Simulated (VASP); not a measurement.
SnBi3O3:

```
Sn Bi O
1.0
     5.35033    0.00000    0.00000
     0.00000    5.35033    0.00000
     0.00000    0.00000    5.35033
Sn Bi O
1 3 3
Direct
  0.00000 0.00000 0.00000
  0.00000 0.50000 0.00000
  0.00000 0.00000 0.50000
  0.50000 0.00000 0.00000
  0.50000 0.50000 0.00000
  0.00000 0.50000 0.50000
  0.50000 0.00000 0.50000
```

The cell was built by a generator and needn't be a form met in nature.

The cell isn't the ideal one: species swapped into the Ca3PCl3 type (Pm-3m, No. 221).

```yaml
Program: VASP 6.6.1
Task: relaxation of cell and atoms
Functional: PBE
Potentials_or_basis: VASP PAW PBE potentials, release 64 (Sn_d, Bi_d, O)
Cutoff: 600 eV
k_mesh: 4 × 4 × 4
Occupations: gaussian, width 0.1 eV
Spin: no spin polarisation
```

At the start: pressure 6.0 GPa; volume 21.88 Å³/atom.

Problem. How do energy, volume and symmetry change on relaxing?

Solution. Over 3 steps the energy falls by 33.4 meV/atom and the volume is 23.78 Å³/atom (+8.7 %); space group Pm-3m (No. 221, to 0.05 Å).

Step by step:
| step | energy change (eV) | largest force (eV/Å) | pressure (GPa) | volume (Å³) |
| --- | --- | --- | --- | --- |
| 1 | 0.0000 | 0.0000 | 6.01 | 153.16 |
| 2 | -0.1992 | 0.0000 | -1.88 | 172.09 |
| 3 | -0.2335 | 0.0000 | -0.01 | 166.45 |

Final structure:
```cif
data_structure
_symmetry_space_group_name_H-M 'P 1'
_symmetry_Int_Tables_number 1
_cell_length_a 5.5009
_cell_length_b 5.5009
_cell_length_c 5.5009
_cell_angle_alpha 90.000
_cell_angle_beta 90.000
_cell_angle_gamma 90.000
_cell_volume 166.45
loop_
_atom_site_label
_atom_site_type_symbol
_atom_site_fract_x
_atom_site_fract_y
_atom_site_fract_z
_atom_site_occupancy
Sn1 Sn 0.00000 0.00000 0.00000 1
Bi1 Bi 0.00000 0.50000 0.00000 1
Bi2 Bi 0.00000 0.00000 0.50000 1
Bi3 Bi 0.50000 0.00000 0.00000 1
O1 O 0.50000 0.50000 0.00000 1
O2 O 0.00000 0.50000 0.50000 1
O3 O 0.50000 0.00000 0.50000 1
```

Caveat: an odd number of electrons without spin polarisation forces a metal; a magnetic or distorted state may lie lower.

Timing: the PBE cell relaxation behind this (7 atoms in its input) took 8.7 min of wall time on one MPI rank of Intel Xeon Platinum 8488C (Sapphire Rapids). The command was `mpirun -np 1 vasp_std > vasp.out`. The host was shared, so the time is rough.
